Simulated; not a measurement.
An input:

```yaml
crystal:
  lattice:
    - [-2.0847913414, 2.0847913414, 2.0847913414]
    - [2.0847913414, -2.0847913414, 2.0847913414]
    - [2.0847913414, 2.0847913414, -2.0847913414]
  atoms:
    - { symbol: Na, position: [0.0, 0.0, 0.0] }
hamiltonian:
  xc: pbesol
  pseudopotentials:
    kind: paw
    paw:
      Na: "pseudopotentials/Na.paw"
basis:
  ecutwfc: 420
  fft_grid_basis: typed
kpoints:
  mp_grid: { grid: [17, 17, 17], shift: [0, 0, 0] }
magnetization:
  spin_polarized: false
scf:
  occupations: { method: fermi_dirac, width: 0.1 }
```

and its output:

```
Warning: the record states the generating functional pbe (its physics header spells it `PBE`), which answers neither for hamiltonian.xc's functional nor for the pbesol family's — results may be inconsistent (PPs are generated against a specific XC)
Engine: dft, x86_64-unknown-linux-gnu
Pseudopotentials: kind: paw
Pseudopotential: Na, paw, valence charge 9, recommended cutoff 420 eV (normal) 
Functional definition: PBEsol
  exchange = pbesol_x
  correlation = pbesol_c
Crystal: 1 atoms, lattice volume = 36.245 Å³
Basis set: ecut = 420 eV, 683 PW (Γ)
Bands: 9, of which v1, the nominal top of the filled ones, is band 5 counted from 1 (4 counted from 0)
Symmetry: 48 space group operations
Space group: Im-3m (ITA 229), of the structure as read, at distance tolerance 3.3e-5 Å
k-points: 165 of 4913
Non-local potential: Na, projectors of the file, l = 0: 3, l = 1: 2, l = 2: 1
PAW form: soft (Blöchl's): semilocal exchange-correlation on the pseudo side does not see the compensation charge
PAW frozen core: Na, regenerated for the run's functional, and the local potential with it (the file was generated under x = pbe(κ = 0.804, μ = 0.2195149727645171), c = pbe(β = 0.06672455060314922))
PAW one-centre angular grid: Na, 110 points (default); XC on 64 Gauss nodes
Initial density: superposition of atomic densities (neutral atoms: chi_scale 0, normalization atom), corrected by the library's trained network
Initial wavefunctions: pseudopotential atomic-orbital guess
Functional: x = pbesol(κ = 0.804, μ = 0.12345679012345678), c = pbesol(β = 0.046)
SCF iter   1: F=—  HF=-1475.877294 eV  |F-HF|=—  |Δ(HF+E_count)|=         —  Δρ=1.69e-3  dr2=4.64e-4  ethr=1.77e-3  ⟨swp⟩=5.0  Hψ=9471  notcnv=0
SCF iter   2: F=—  HF=-1475.876768 eV  |F-HF|=—  |Δ(HF+E_count)|=   5.26e-4  Δρ=5.64e-4  dr2=7.45e-5  ethr=5.15e-6  ⟨swp⟩=2.3  Hψ=3486  notcnv=0
SCF iter   3: F=—  HF=-1475.876757 eV  |F-HF|=—  |Δ(HF+E_count)|=   1.07e-5  Δρ=1.43e-4  dr2=1.02e-5  ethr=8.28e-7  ⟨swp⟩=2.0  Hψ=1980  notcnv=0  defer=1
SCF iter   4: F=—  HF=-1475.876760 eV  |F-HF|=—  |Δ(HF+E_count)|=   3.01e-6  Δρ=1.02e-4  dr2=1.71e-6  ethr=1.13e-7  ⟨swp⟩=2.0  Hψ=2141  notcnv=0  defer=1
SCF iter   5: F=—  HF=-1475.876759 eV  |F-HF|=—  |Δ(HF+E_count)|=   1.63e-6  Δρ=2.75e-5  dr2=1.18e-7  ethr=1.90e-8  ⟨swp⟩=2.0  Hψ=2141  notcnv=0  defer=1
SCF iter   6: F=-1475.876759 eV  HF=-1475.876759 eV  |F-HF|=1.19e-8  |Δ(HF+E_count)|=   6.46e-8  Δρ=8.71e-6  dr2=1.12e-8  ethr=1.11e-9  ⟨swp⟩=2.0  Hψ=2890  notcnv=0
SCF 1 converged in 6 iterations: F = -1475.876759 eV  dr2 = 1.12e-8
SCF converged after 6 iterations
Free energy (F): -1475.876759 eV
Harris-Foulkes:  -1475.876759 eV  (|F-HF|=1.19e-8)
Internal energy: -1475.861000 eV  (E = F + TS)
E sigma→0 (E₀):  -1475.868879 eV
Entropy (-TS):   -0.015758 eV (-15.758 meV/atom)
Fermi energy:    1.816822 eV
--- Per-component energies (eV) ---
  E_band       = -239.129731
  E_kinetic    = 120.212810
  E_local      = -1436.289007  (includes V_loc(G=0)·N_el)
  E_nonlocal   = 115.873046
  E_hartree    = 524.414359
  E_xc         = -37.668419
  E_vxc        = -48.688640  (∫ρ·V_xc dr)
  E_paw        = -253.451000  (= ΣΔE_a)
  E_vpaw       = -39.064927  (= ΣTr[D̂ρ^β])
  E_aug_tail   = -0.000022  (compensation charges beyond the density's cutoff)
  E_ewald      = -509.007461
  E_core_change = 0.054694  (= ΣΔE_core)
  E_smearing   = -0.015758  (= −TS)
  E_closure    = 0.000000  (closes the sum)
  Σ components = -1475.876759   (vs F -1475.876759, Δ=0.00e0)
```

The run behind this took 2.2 s of wall time on one thread (processor not recorded). The program was a development build.
